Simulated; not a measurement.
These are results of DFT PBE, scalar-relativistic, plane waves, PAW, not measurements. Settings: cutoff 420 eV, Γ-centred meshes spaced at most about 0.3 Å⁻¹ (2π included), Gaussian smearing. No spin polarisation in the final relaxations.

Temperature and zero-point effects are left out.

Two relaxed structures of Al5BAs6:

1.

Space group P31m (No. 157). a = 6.813 Å, b = 6.813 Å, c = 6.469 Å, α = 90.00°, β = 90.00°, γ = 120.00°
```json
{"atom": "Al", "site": "2b", "symmetry": "3..", "x": "0.6667", "y": "0.3333", "z": "0.0019"}
{"atom": "Al", "site": "3c", "symmetry": "..m", "x": "0.0000", "y": "0.3199", "z": "0.5005"}
{"atom": "B", "site": "1a", "symmetry": "3.m", "x": "0.0000", "y": "0.0000", "z": "0.9985"}
{"atom": "As", "site": "2b", "symmetry": "3..", "x": "0.6667", "y": "0.3333", "z": "0.3840"}
{"atom": "As", "site": "1a", "symmetry": "3.m", "x": "0.0000", "y": "0.0000", "z": "0.3281"}
{"atom": "As", "site": "3c", "symmetry": "..m", "x": "0.0000", "y": "0.2943", "z": "0.8853"}
```

2.

Space group P-4m2 (No. 115). a = 3.924 Å, b = 3.924 Å, c = 17.004 Å, α = 90.00°, β = 90.00°, γ = 90.00°
| atom | site | symmetry | x | y | z |
| --- | --- | --- | --- | --- | --- |
| Al | 2e | 2mm. | 0.0000 | 0.0000 | 0.6537 |
| Al | 2f | 2mm. | 0.5000 | 0.5000 | 0.8267 |
| Al | 1a | -4m2 | 0.0000 | 0.0000 | 0.0000 |
| B | 1c | -4m2 | 0.5000 | 0.5000 | 0.5000 |
| As | 2g | 2mm. | 0.5000 | 0.0000 | 0.7401 |
| As | 2g | 2mm. | 0.0000 | 0.5000 | 0.9134 |
| As | 2g | 2mm. | 0.5000 | 0.0000 | 0.4339 |

Question: Which is lower in energy, and by how much?

Answer: Cell 1 is lower, by 39 meV/atom. Cell 1 has Al and B ordered on wurtzite sites, space group P31m (No. 157), 21.7 Å³/atom and a gap of 1.22 eV on its mesh; cell 2 has Al and B ordered on zinc blende sites, space group P-4m2 (No. 115), 21.8 Å³/atom and a gap of 0.91 eV. In cell 1, Al on a site of symmetry 3 has 4 As at 2.47–2.53 Å; B has 4 As at 2.13 Å; As on a site of symmetry 3 has 4 Al at 2.44–2.47 Å; 3 more sites not described. In cell 2, Al on a site of symmetry 2mm is surrounded by 4 As at 2.45–2.46 Å; around B lie 4 As at 2.26 Å; As on its first site has 4 Al at 2.45 Å; 4 more sites not described. Both come from invented guesses.

Kohn–Sham gaps at this level usually fall short of measured ones. Cells relaxed within their symmetry can be saddle points.

Of two of the runs behind this (PBE cell relaxation; inputs of 12 atoms), the shorter took 2.3 min of wall time and the longer 3.8 min, on one thread of Intel Xeon Platinum 8488C (Sapphire Rapids). Launch command: `dft run input.yaml --threads 1 --pin off --max-ram 2560MiB --backend cpu --events-out ev --progress --plain --runs-dir out`. The hosts were shared, so the times are rough. The program was a development build.
